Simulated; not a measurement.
# HfS₂ in the CdI2-type structure

Method: PBE, scalar-relativistic; no spin polarisation; PAW, 420 eV, Γ-centred 8×8×4 mesh, 0.05 eV Gaussian smearing; PAW files: the program's generated set soft_2.

```yaml
crystal:
  lattice:
    - [3.65164, 0.00000, 0.00000]
    - [-3.65164, 6.32483, 0.00000]
    - [0.00000, 0.00000, 6.85750]
  atoms:
    - { symbol: Hf, position: [0.00000, 0.00000, 0.00000] }
    - { symbol: S, position: [0.33333, 0.33333, 0.21097] }
    - { symbol: S, position: [0.66667, 0.16667, 0.78903] }
    - { symbol: Hf, position: [0.00000, 0.50000, 0.00000] }
    - { symbol: S, position: [0.33333, 0.83333, 0.21097] }
    - { symbol: S, position: [0.66667, 0.66667, 0.78903] }
```

This is a trial structure made by placing the elements on a prototype's sites, so it needn't be the stable form.

The cell above (space group P-3m1 at a tolerance of 0.05 Å) comes from a relaxation within its symmetry on a finer mesh. All atoms were then moved at random (spread 0.05 Å) and the cell was relaxed without symmetry.

Task: What does it relax into?

Result: Nothing lower is found: the energy ends within 0.1 meV/atom of the undisturbed cell, though at a tolerance of 0.05 Å the end reads as C2/m, so the landscape is flat or the relaxation stopped short. The test covers only distortions that fit this cell.

```csv
"step (a selection, trial steps included)",E − E(end) (meV/atom)
1,24.0
2,32.8
3,0.5
4,0.1
5,0.1
6,0.0
7,0.0
```

For elements this heavy, spin–orbit coupling would shift levels and gaps; it isn't included here. The structure is built of weakly bound layers, and this functional has no dispersion term, so their spacing and all that hangs on it (volume, the soft elastic constants, low modes, dielectric constants) are poorly given.

Wall-clock times with 6 atoms in the input, where recorded: PBE single point, 20 s; PBE cell relaxation, 7 min. They ran on 2 threads of Arm Neoverse V2. Launch command: `dft run input.yaml --threads 2 --pin off --max-ram 2662MiB --backend cpu --events-out ev --progress --plain --runs-dir out`. This isn't a like-for-like benchmark. The hosts were shared with other jobs. The program was a development build.
